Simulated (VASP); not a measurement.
# PbSe (Fm-3m) in VASP: single point with PBE

Aim: the single point of PbSe with PBE.

Everything below comes from runs of VASP 6.6.1. Logs are shortened: lines on timing, memory, paths and dates and some standing lists are left out, and cuts for length are marked.

**Experimental background.**

From a printed reference work, monograph, for a bulk crystal of PbSe at 4.2 K: band gap 0.15 eV (direct).

How close the calculation comes is told below.

### Step 1. The cell of the first run

It takes space group Fm-3m (No. 225, cubic). Conventional cell: a = 6.218 Å, b = 6.218 Å, c = 6.218 Å, α = 90.00°, β = 90.00°, γ = 90.00°. Pb (site symmetry m-3m) has 6 Se at 3.11 Å within 4.1 Å. Within 4.1 Å of Se (site symmetry m-3m) lie 6 Pb at 3.11 Å.

### Step 2. Single point, PBE

Contents of INCAR:

```
SYSTEM = PbSe
ALGO = Normal
EDIFF = 1E-6
ENCUT = 500
GGA = PE
GGA_COMPAT = .False.
ISIF = 2
ISMEAR = 0
LASPH = .True.
LCHARG = .False.
LREAL = .False.
LWAVE = .False.
NBANDS = 17
NELM = 120
PREC = Accurate
SIGMA = 0.01
```

Contents of KPOINTS:

```
k-points
0
Gamma
  10 10 10
  0 0 0
```

Contents of POSCAR:

```
PbSe
1.0
    0.0000000000      3.1089066599      3.1089066599
    3.1089066599      0.0000000000      3.1089066599
    3.1089066599      3.1089066599      0.0000000000
Pb Se
1 1
Direct
    0.0000000000      0.0000000000      0.0000000000
    0.5000000000      0.5000000000      0.5000000000
```

Potentials or basis: VASP PAW PBE potentials, release 64 (Pb_d, Se).

The run is started by

```
cat potpaw_PBE.64/Pb_d/POTCAR potpaw_PBE.64/Se/POTCAR > POTCAR
mpirun -np 1 vasp_std > vasp.out
```

OUTCAR:

```text
SYSTEM = PbSe
   EDIFF = 1E-6
   ENCUT = 500
   GGA = PE
   ISIF = 2
   ISMEAR = 0
   LASPH = .True.
   LREAL = .False.
   NELM = 120
   PREC = Accurate

 ion  position               nearest neighbor table
   1  0.000  0.000  0.000-   2 3.11   2 3.11   2 3.11   2 3.11   2 3.11   2 3.11
   2  0.500  0.500  0.500-   1 3.11   1 3.11   1 3.11   1 3.11   1 3.11   1 3.11

  LATTYP: Found a face centered cubic cell.
 ALAT       =     6.2178133198

  Lattice vectors:

 A1 = (   0.0000000000,   3.1089066599,   3.1089066599)
 A2 = (   3.1089066599,   0.0000000000,   3.1089066599)
 A3 = (   3.1089066599,   3.1089066599,   0.0000000000)

Analysis of symmetry for initial positions (statically):
=====================================================================
 Subroutine PRICEL returns:
 Original cell was already a primitive cell.

 Routine SETGRP: Setting up the symmetry group for a
 face centered cubic supercell.

 Subroutine GETGRP returns: Found 48 space group operations
 (whereof 48 operations were pure point group operations)
 out of a pool of 48 trial point group operations.

The static configuration has the point symmetry O_h .

Analysis of symmetry for dynamics (positions and initial velocities):
=====================================================================
 Subroutine PRICEL returns:
 Original cell was already a primitive cell.

 Routine SETGRP: Setting up the symmetry group for a
 face centered cubic supercell.

 Subroutine GETGRP returns: Found 48 space group operations
 (whereof 48 operations were pure point group operations)
 out of a pool of 48 trial point group operations.

The dynamic configuration has the point symmetry O_h .

 Subroutine INISYM returns: Found 48 space group operations
 (whereof 48 operations are pure point group operations),
 and found     1 'primitive' translations

----------------------------------------------------------------------------------------

                                     Primitive cell

  volume of cell :      60.0970

  direct lattice vectors                    reciprocal lattice vectors
     0.000000000  3.108906660  3.108906660    -0.160828244  0.160828244  0.160828244
     3.108906660  0.000000000  3.108906660     0.160828244 -0.160828244  0.160828244
     3.108906660  3.108906660  0.000000000     0.160828244  0.160828244 -0.160828244

  length of vectors
     4.396657963  4.396657963  4.396657963     0.278562691  0.278562691  0.278562691

  position of ions in fractional coordinates (direct lattice)
     0.000000000  0.000000000  0.000000000
     0.500000000  0.500000000  0.500000000

  ion indices of the primitive-cell ions
   primitive index   ion index
                 1           1
                 2           2

----------------------------------------------------------------------------------------

 KPOINTS: k-points

Automatic generation of k-mesh.
 Grid dimensions read from file:
 generate k-points for:   10   10   10

 Generating k-lattice:

  Cartesian coordinates                     Fractional coordinates (reciprocal lattice)
    -0.016082824  0.016082824  0.016082824     0.100000000  0.000000000  0.000000000
     0.016082824 -0.016082824  0.016082824     0.000000000  0.100000000  0.000000000
     0.016082824  0.016082824 -0.016082824     0.000000000  0.000000000  0.100000000

  Length of vectors
     0.027856269  0.027856269  0.027856269

  Shift w.r.t. Gamma in fractional coordinates (k-lattice)
     0.000000000  0.000000000  0.000000000

 Subroutine IBZKPT returns following result:
 ===========================================

 Found     47 irreducible k-points:

 Following reciprocal coordinates:
            Coordinates               Weight
  0.000000  0.000000  0.000000      1.000000
  0.100000  0.000000  0.000000      8.000000
  0.200000  0.000000  0.000000      8.000000
  0.300000  0.000000  0.000000      8.000000
  0.400000  0.000000  0.000000      8.000000
  0.500000  0.000000  0.000000      4.000000
[... 16 lines left out ...]
  0.300000  0.300000  0.000000      6.000000
  0.400000  0.300000  0.000000     24.000000
 [... further k-points ...]
   k-points           NKPTS =     47   k-points in BZ     NKDIM =     47   number of bands    NBANDS=     17
   number of dos      NEDOS =    301   number of ions     NIONS =      2
   total plane-waves  NPLWV =  32768
   dimension x,y,z NGX =    32 NGY =   32 NGZ =   32
   dimension x,y,z NGXF=    64 NGYF=   64 NGZF=   64
   ions per type =               1   1
   NGX,Y,Z   is equivalent  to a cutoff of  12.10, 12.10, 12.10 a.u.
   NGXF,Y,Z  is equivalent  to a cutoff of  24.20, 24.20, 24.20 a.u.
 SYSTEM =  PbSe
   PREC   = accura    normal or accurate (medium, high low for compatibility)
   ISTART =      0    job   : 0-new  1-cont  2-samecut
   ICHARG =      2    charge: 1-file 2-atom 10-const
   ISPIN  =      1    spin polarized calculation?
   LNONCOLLINEAR =      F non collinear calculations
   LSORBIT =      F    spin-orbit coupling
   LASPH  =      T    aspherical Exc in radial PAW
   ENCUT  =  500.0 eV  36.75 Ry    6.06 a.u.   8.02  8.02  8.02*2*pi/ulx,y,z
   NELM   =    120;   NELMIN=  2; NELMDL= -5     # of ELM steps
   EDIFF  = 0.1E-05   stopping-criterion for ELM
   LREAL  =      F    real-space projection
   EDIFFG = 0.1E-04   stopping-criterion for IOM
   NSW    =      0    number of steps for IOM
   IBRION =     -1    ionic relax: 0-MD 1-quasi-New 2-CG
   NFREE  =      0    steps in history (QN), initial steepest desc. (CG)
   ISIF   =      2    stress and relaxation
   ISYM   =      2    0-nonsym 1-usesym 2-fastsym
   POTIM  = 0.5000    time-step for ionic-motion
   TEBEG  =    0.0;   TEEND  =   0.0 temperature during run
   PSTRESS=    0.0 pullay stress
   NELECT =      20.0000    total number of electrons
   NUPDOWN=      -1.0000    fix difference up-down
   EMIN   =  10.00;   EMAX   =-10.00  energy-range for DOS
   EFERMI =   0.00;   METHOD = LEGACY
   ISMEAR =     0;   SIGMA  =   0.01  broadening in eV -4-tet -1-fermi 0-gaus
   EFERMI_NEDOS =   21; number of points for ismear=-14 and -15
   IALGO  =     38    algorithm
   IMIX   =      4    mixing-type and parameters
     AMIX     =   0.40;   BMIX     =  1.00
     AMIX_MAG =   1.60;   BMIX_MAG =  1.00
  volume/ion in A,a.u.               =      30.05       202.78
  Fermi-wavevector in a.u.,A,eV,Ry     =   1.134490  2.143874 17.511602  1.287066
  Thomas-Fermi vector in A             =   2.271193
   LORBIT       =      0    0 simple, 1 ext, 2 COOP (PROOUT), +10 PAW based schemes
   GGA     = PE    functional components
   LHFCALC =     F    Hartree Fock is set to
   AEXX    =    0.0000 exact exchange contribution
   IVDW    =     0    specifies the selected vdW correction
   LEPSILON=     F    determine dielectric tensor
   LRPA    =     F    only Hartree local field effects (RPA)
 non-spin polarized calculation
 Gauss-broadening in eV      SIGMA  =   0.01
  energy-cutoff  :      500.00
  volume of cell :       60.10
 maximum number of plane-waves:      1542
   NGX = 17   NGY = 17   NGZ = 17

 number of electron      19.9999995 magnetization

 Free energy of the ion-electron system (eV)
  ---------------------------------------------------
  ext. energy  EPLUGINS =         0.00000000
  ---------------------------------------------------
  free energy    TOTEN  =        -8.19818595 eV

  energy without entropy =       -8.19818595  energy(sigma->0) =       -8.19818595

 E-fermi :   4.5315     XC(G=0):  -9.3150

 val. band max:        4.4674646226   @ k =   0.5000   0.0000   0.0000
 cond. band min:       4.9052213029   @ k =   0.5000   0.0000   0.0000
 fundamental gap:      0.4377566803
 Fermi energy:         4.5315290854

 k-point     1 :       0.0000    0.0000    0.0000
  band No.  band energies     occupation
      1     -12.2663      2.00000
      2     -12.2663      2.00000
      3     -12.2663      2.00000
      4     -12.2601      2.00000
      5     -12.2601      2.00000
      6      -8.7062      2.00000
[... 9 lines left out ...]
     16      11.1171      0.00000
     17      12.6183      0.00000

 k-point     2 :       0.1000    0.0000    0.0000
  band No.  band energies     occupation
      1     -12.2659      2.00000
      2     -12.2652      2.00000
      3     -12.2652      2.00000
      4     -12.2605      2.00000
      5     -12.2605      2.00000
      6      -8.6362      2.00000
[... 9 lines left out ...]
     16      11.3327      0.00000
     17      13.3422      0.00000

 k-point     3 :       0.2000    0.0000    0.0000
  band No.  band energies     occupation
      1     -12.2684      2.00000
      2     -12.2684      2.00000
      3     -12.2650      2.00000
      4     -12.2554      2.00000
      5     -12.2554      2.00000
      6      -8.4379      2.00000
[... 9 lines left out ...]
     16      11.8916      0.00000
     17      14.7382      0.00000

 k-point     4 :       0.3000    0.0000    0.0000
  band No.  band energies     occupation
      1     -12.2741      2.00000
      2     -12.2741      2.00000
      3     -12.2641      2.00000
      4     -12.2472      2.00000
      5     -12.2472      2.00000
      6      -8.1526      2.00000
[... 9 lines left out ...]
     16      12.7443      0.00000
     17      16.0183      0.00000
[... 343 lines left out ...]
      1     -12.2784      2.00000
      2     -12.2719      2.00000
      3     -12.2619      2.00000
      4     -12.2528      2.00000
      5     -12.2461      2.00000
      6      -8.0524      2.00000
[... 9 lines left out ...]
     16      13.9393      0.00000
     17      14.6106      0.00000

 k-point    23 :       0.3000    0.3000    0.0000
  band No.  band energies     occupation
      1     -12.3137      2.00000
      2     -12.2759      2.00000
      3     -12.2498      2.00000
      4     -12.2426      2.00000
      5     -12.2426      2.00000
      6      -7.9570      2.00000
[... 9 lines left out ...]
     16      14.4910      0.00000
     17      14.9837      0.00000

 k-point    24 :       0.4000    0.3000    0.0000
  band No.  band energies     occupation
      1     -12.3268      2.00000
      2     -12.2758      2.00000
      3     -12.2512      2.00000
      4     -12.2386      2.00000
      5     -12.2363      2.00000
      6      -7.7415      2.00000
[... 9 lines left out ...]
     16      15.1655      0.00000
     17      15.8803      0.00000

 [... further k-points ...]

------------------------ aborting loop because EDIFF is reached ----------------------------------------

  FORCE on cell =-STRESS in cart. coord.  units (eV):
  Direction    XX          YY          ZZ          XY          YZ          ZX
  --------------------------------------------------------------------------------------
  -------------------------------------------------------------------------------------
  Total       -0.0060671     -0.0060671     -0.0060671     -0.0000000     -0.0000000     -0.0000000
  in kB       -0.1617466     -0.1617466     -0.1617466     -0.0000000     -0.0000000     -0.0000000
  external PRESSURE =      -0.1617466 kB  Pullay stress =       0.0000000 kB

 VOLUME and BASIS-vectors are now :
 -----------------------------------------------------------------------------
  energy-cutoff  :      500.00
  volume of cell :       60.10
      direct lattice vectors                 reciprocal lattice vectors
     0.000000000  3.108906660  3.108906660    -0.160828244  0.160828244  0.160828244
     3.108906660  0.000000000  3.108906660     0.160828244 -0.160828244  0.160828244
     3.108906660  3.108906660  0.000000000     0.160828244  0.160828244 -0.160828244

 POSITION                                       TOTAL-FORCE (eV/Angst)
 -----------------------------------------------------------------------------------
      0.00000      0.00000      0.00000        -0.000000      0.000000      0.000000
      3.10891      3.10891      3.10891         0.000000     -0.000000     -0.000000
 -----------------------------------------------------------------------------------
    total drift:                                0.000000     -0.000000     -0.000000

  FREE ENERGIE OF THE ION-ELECTRON SYSTEM (eV)
  ---------------------------------------------------
  free  energy   TOTEN  =        -8.1981859462 eV

  energy  without entropy=       -8.1981859462  energy(sigma->0) =       -8.19818595
```

Wall time 24 s (1 thread of Intel Xeon (Emerald Rapids), shared host); peak memory 0.2 GiB.

What came out:

| Item | Value |
| --- | --- |
| Free energy | -8.1982 eV |
| Pressure | 0.0 GPa |
| Band gap on the k mesh | 0.44 eV |

Levels at points of the mesh, in eV from the valence-band top:
```tsv
k point	band 6	band 7	band 8	band 9	band 10	band 11	band 12	band 13	band 14	band 15
(0.00, 0.00, 0.00)	-13.17	-6.34	-1.64	-1.64	-1.64	4.64	4.64	4.64	6.65	6.65
(0.50, 0.00, 0.00)	-12.22	-8.52	-1.26	-1.26	0.00	0.44	1.83	1.83	8.53	10.10
(0.50, 0.50, 0.00)	-11.91	-7.28	-4.56	-2.91	-2.91	3.92	5.47	5.47	5.88	11.22
```

Caveat: spin-orbit coupling is left out, which moves the levels of the heavy elements.

### Step 3. How close it comes

Step 2. Measured gap of PbSe: 0.15 eV (direct; 4.2 K; a printed reference work, monograph). This calculation gives 0.44 eV (+0.29 eV). 2 values of this kind are on record (0.15 to 0.28 eV); this one was drawn at random. Spin-orbit coupling on Pb, Se is left out. The value is that of PBE on a finite k mesh, which can miss the band edges, without temperature or zero-point motion.
